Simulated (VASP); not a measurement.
BPt:

```
CELL_PARAMETERS angstrom
-1.61132 1.61132 2.25163
1.61132 -1.61132 2.25163
1.61132 1.61132 -2.25163
ATOMIC_POSITIONS crystal
B 0.50280 0.49267 0.99424
Pt 0.00118 0.00398 0.99570
```

The cell was built by a generator and needn't be a form met in nature.

The cell isn't the ideal one: atoms moved at random, drawn with an rms of 0.02 Å.

| Quantity | Value |
| --- | --- |
| Program | VASP 6.6.1 |
| Task | relaxation of the atoms |
| Functional | r2SCAN |
| Potentials or basis | VASP PAW PBE potentials, release 64 (B, Pt) |
| Cutoff | 520 eV |
| k mesh | 9 × 9 × 9 |
| Occupations | gaussian, width 0.05 eV |
| Spin | no spin polarisation |

At the start: pressure -2.7 GPa; volume 11.69 Å³/atom.

Problem. Where does the relaxation end?

Solution. Over 40 steps the energy falls by 44.2 meV/atom; space group Cm (No. 8, to 0.05 Å).

Step by step:
| step | energy change (eV) | largest force (eV/Å) | pressure (GPa) |
| --- | --- | --- | --- |
| 1 | 0.0000 | 0.1667 | -2.69 |
| 2 | -0.0033 | 0.2352 | -2.56 |
| 3 | -0.0177 | 0.3468 | -1.88 |
| 4 | -0.0527 | 0.3198 | 0.41 |
| 5 | -0.0024 | 1.3973 | 10.18 |
| 6 | -0.0627 | 0.2398 | 1.66 |
| 7 | -0.0567 | 0.5055 | 6.05 |
| 8 | -0.0681 | 0.0784 | 2.89 |
| 9 | -0.0685 | 0.0417 | 3.48 |
| 10 | -0.0685 | 0.0280 | 3.25 |
| 11 | -0.0687 | 0.0244 | 3.35 |
| 12 | -0.0688 | 0.0321 | 3.52 |
| 13 | -0.0690 | 0.0254 | 3.76 |
| 14 | -0.0690 | 0.0350 | 3.87 |
| 15 | -0.0691 | 0.0406 | 3.92 |
| 16 | -0.0695 | 0.0626 | 4.09 |
| 17 | -0.0712 | 0.1112 | 4.49 |
| 18 | -0.0762 | 0.1722 | 5.65 |
| 19 | -0.0710 | 0.4528 | 9.76 |
| 20 | -0.0780 | 0.2228 | 6.31 |
| 21 | -0.0785 | 0.3056 | 7.86 |
| 22 | -0.0790 | 0.2658 | 7.02 |
| 23 | -0.0790 | 0.2770 | 7.28 |
| 24 | -0.0790 | 0.2721 | 7.17 |
| 25 | -0.0811 | 0.2371 | 6.82 |
| 26 | -0.0854 | 0.1156 | 5.87 |
| 27 | -0.0858 | 0.1118 | 4.28 |
| 28 | -0.0867 | 0.0630 | 4.90 |
| 29 | -0.0867 | 0.0624 | 4.95 |
| 30 | -0.0869 | 0.0471 | 5.06 |
| 31 | -0.0872 | 0.0247 | 5.41 |
| 32 | -0.0872 | 0.0269 | 5.49 |
| 33 | -0.0873 | 0.0255 | 5.47 |
| 34 | -0.0876 | 0.0258 | 5.43 |
| 35 | -0.0881 | 0.0283 | 5.36 |
| 36 | -0.0882 | 0.0631 | 5.33 |
| 37 | -0.0883 | 0.0399 | 5.31 |
| 38 | -0.0884 | 0.0241 | 5.12 |
| 39 | -0.0885 | 0.0051 | 4.88 |
| 40 | -0.0885 | 0.0039 | 4.86 |

Final structure:
```cif
data_structure
_symmetry_space_group_name_H-M 'P 1'
_symmetry_Int_Tables_number 1
_cell_length_a 3.2035
_cell_length_b 3.2035
_cell_length_c 3.2035
_cell_angle_alpha 119.605
_cell_angle_beta 119.605
_cell_angle_gamma 90.686
_cell_volume 23.38
loop_
_atom_site_label
_atom_site_type_symbol
_atom_site_fract_x
_atom_site_fract_y
_atom_site_fract_z
_atom_site_occupancy
B1 B 0.49664 0.44428 0.94649 1
Pt1 Pt 0.00734 0.05238 0.04344 1
```

Caveat: the PAW data sets were made with another functional, which shifts forces and pressure a little.

Run time: the r2SCAN relaxation behind this (2 atoms in its input) took 66 min of wall time on one MPI rank of Intel Xeon Platinum 8488C (Sapphire Rapids). The host was shared with other jobs.
